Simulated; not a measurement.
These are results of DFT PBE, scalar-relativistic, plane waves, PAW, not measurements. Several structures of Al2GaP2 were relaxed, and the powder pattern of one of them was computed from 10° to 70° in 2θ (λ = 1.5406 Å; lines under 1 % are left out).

Cu Kα1 powder pattern (kinematic, no thermal factors).
```tsv
2θ (°)	relative intensity
23.57	12
27.71	9
30.77	100
32.06	18
35.03	61
41.88	25
42.10	1
42.88	3
45.97	35
52.30	3
53.88	30
54.53	6
56.34	33
57.23	8
63.92	14
64.09	2
67.04	11
67.13	3
69.94	3
```

Problem. Which structure gives it?
A.

Space group I4/mmm (No. 139). a = 3.945 Å, b = 3.945 Å, c = 12.866 Å, α = 90.00°, β = 90.00°, γ = 90.00°
```json
{"atom": "Al", "site": "4d", "symmetry": "-4m2", "x": "0.0000", "y": "0.5000", "z": "0.2500"}
{"atom": "Ga", "site": "2a", "symmetry": "4/mmm", "x": "0.0000", "y": "0.0000", "z": "0.0000"}
{"atom": "P", "site": "4e", "symmetry": "4mm", "x": "0.5000", "y": "0.5000", "z": "0.1375"}
```

B.

Space group P-3m1 (No. 164). a = 3.890 Å, b = 3.890 Å, c = 7.933 Å, α = 90.00°, β = 90.00°, γ = 120.00°
| atom | site | symmetry | x | y | z |
| --- | --- | --- | --- | --- | --- |
| Al | 2d | 3m. | 0.3333 | 0.6667 | 0.3851 |
| Ga | 1a | -3m. | 0.0000 | 0.0000 | 0.0000 |
| P | 2d | 3m. | 0.3333 | 0.6667 | 0.7112 |

C.

Space group P4mm (No. 99). a = 3.373 Å, b = 3.373 Å, c = 8.785 Å, α = 90.00°, β = 90.00°, γ = 90.00°
```csv
atom,site,symmetry,x,y,z
Al,1a,4mm,0.0000,0.0000,0.3978
Al,1b,4mm,0.5000,0.5000,0.0637
Ga,1b,4mm,0.5000,0.5000,0.5318
P,1a,4mm,0.0000,0.0000,0.1321
P,1b,4mm,0.5000,0.5000,0.7944
```

Solution. A. Its strongest line, at 2θ = 30.77°, has d = λ/(2 sin θ) = 2.904 Å and is the (1 0 3) reflection of the conventional I4/mmm cell with a = 3.945 Å, c = 12.866 Å. The others have their strongest lines at 28.8° (B); 37.7° (C).

The cells needn't be stable.
